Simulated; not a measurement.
## Impurities on the B site of zincblende BN

Calculated with an electronic-structure code (density functional theory, PAW, plane waves); no spin–orbit coupling unless a column names it. One impurity in a supercell of 64 atoms, the single k point (¼, ¼, ¼) without its symmetry partners; each charge state relaxed with PBEsol, HSE06 on those atoms; monopole and alignment terms included (assumed dielectric constant 7.1). Levels count from the host's valence top; its HSE06 gap is 5.80 eV. The valence top and gap of the host come from its small cell on a dense mesh, with the band extrema sought between the mesh points, lined up by the mean potential. Formation energies are for the neutral cell against the elements.

```tsv
impurity	charges by HSE06	PBEsol levels (eV)	HSE06 levels (eV)	HSE06 formation energy, q = 0 (eV)
Bi	+2, +1, 0	(+2/+1) 2.26; (+1/0) 3.45; (0/−1) 5.63*	(+2/+1) 3.25; (+1/0) 4.50	19.21
Ge	+1, −1	(+1/0) 4.91*; (0/−1) 5.23*	(+1/−1) 6.25†	–
Hf	+1, 0, −1	(+1/0) 4.44*; (0/−1) 5.14*	(+1/0) 5.45; (0/−1) 6.41	11.08
Mo	+3, +2, +1, 0, −1	(+3/+2) -0.41; (+2/+1) 0.53; (+1/0) 3.15; (0/−1) 4.43*	?	?
Sb	+2, +1, 0, −1	(+2/+1) 3.23; (+1/0) 3.81; (0/−1) 5.49*	(+2/+1) 4.28; (+1/0) 4.94; (0/−1) 6.64	17.01
Si	+1, −1	(+1/0) 4.77*; (0/−1) 4.88*	(+1/−1) 5.83†	–
Ta	+2, +1, 0, −1	(+2/+1) 2.24; (+1/0) 3.78; (0/−1) 4.75*	(+2/+1) 2.87; (+1/0) 4.88; (0/−1) 5.82	12.66
```

The PBEsol gap is 4.30 eV. † a charge between the two is missing here: a level only if that charge is never the lowest. * one of the states holds its charge in a band of the host.

Q: Estimate what HSE06 gives for Mo.

A: In the rows shown HSE06 puts a level 1.05 eV above PBEsol on average (from 0.64 to 1.26). The runs gave: levels (+3/+2) -0.18; (+2/+1) 0.92; (+1/0) 4.04; (0/−1) 5.55 eV; formation energy 11.65 eV.

Q: Marked levels aside, and among the charges listed, which impurities put an HSE06 level deep in the gap, over 0.25 eV from both edges?

A: Bi (+2/+1) at 3.25 eV, Bi (+1/0) at 4.50 eV, Hf (+1/0) at 5.45 eV, Mo (+2/+1) at 0.92 eV, Mo (+1/0) at 4.04 eV, Sb (+2/+1) at 4.28 eV, Sb (+1/0) at 4.94 eV, Ta (+2/+1) at 2.87 eV, Ta (+1/0) at 4.88 eV. A missing neighbouring charge can remove a level.

Q: Which neutral impurity costs least, and which most, against the elements?

A: Hf least (11.08 eV), Bi most (19.21 eV). Growth conditions shift each value by chemical potentials that competing compounds bound.

Levels near an edge or beyond it may be shallow or unbound states, which a cell of this size at one k point can't place; PBEsol levels can also lie there because its gap is too small. HSE06 on PBEsol atoms lacks the distortion that can trap a hole or an electron here. States run without spin whose shell looked open are left out.

All the levels well inside the gap are donor levels, and they lie too far below the conduction band for Bi, Sb, Ta or Mo to be an efficient thermal source of electrons. On a site that supplies three bonding electrons, neutral Hf, Ta and Mo formally keep one, two and three d electrons. Their (+1/0) level falls in that order, from 5.45 to 4.88 to 4.04 eV, as expected when d orbitals are bound more tightly from group 4 to group 6.

Sb and Bi instead keep an s-derived pair, probably in a state antibonding with nitrogen. Both donor levels are deeper for Bi, which fits the relativistic stabilisation of its 6s shell and weaker overlap with nitrogen. These two also cost the most to insert: large atoms strain the small boron site and bond weakly to nitrogen, whereas the transition metals regain part of the strain energy through strong metal–nitrogen d–p bonding. Whether any of these impurities prefers the boron site to the nitrogen site or a vacancy complex remains open.

Cost: 78 of the runs behind this took 0.5 s to 12 min of wall time each (median 26 s), on 2 to 8 threads of AMD EPYC 7R13 or Arm Neoverse V2 (where recorded), plus one NVIDIA GB200 or GB300 or H100 GPU for 31 of the runs. Among them: PBEsol single point (9 runs), 0.5 to 3.6 s each on 2 to 8 threads, plus one NVIDIA GB300 GPU for 6 of the runs; PBEsol relaxation (25 runs, 64 atoms), 2.8 to 79 s each on 2 to 8 threads, plus one NVIDIA GB200 or H100 GPU for 9 of the runs; HSE06 single point (32 runs), 4.7 s to 12 min each on 2 to 8 threads, plus one NVIDIA GB200 or GB300 or H100 GPU for 13 of the runs. Launch command of the longest: `dft run in.yaml --threads 8 --pin off --max-ram 118750MiB --runs-dir r --events-out ev --progress --plain --backend cuda --devices 0,`. The times give a sense of scale, and aren't a controlled comparison. Some machines were shared with other jobs. The program was a development build.
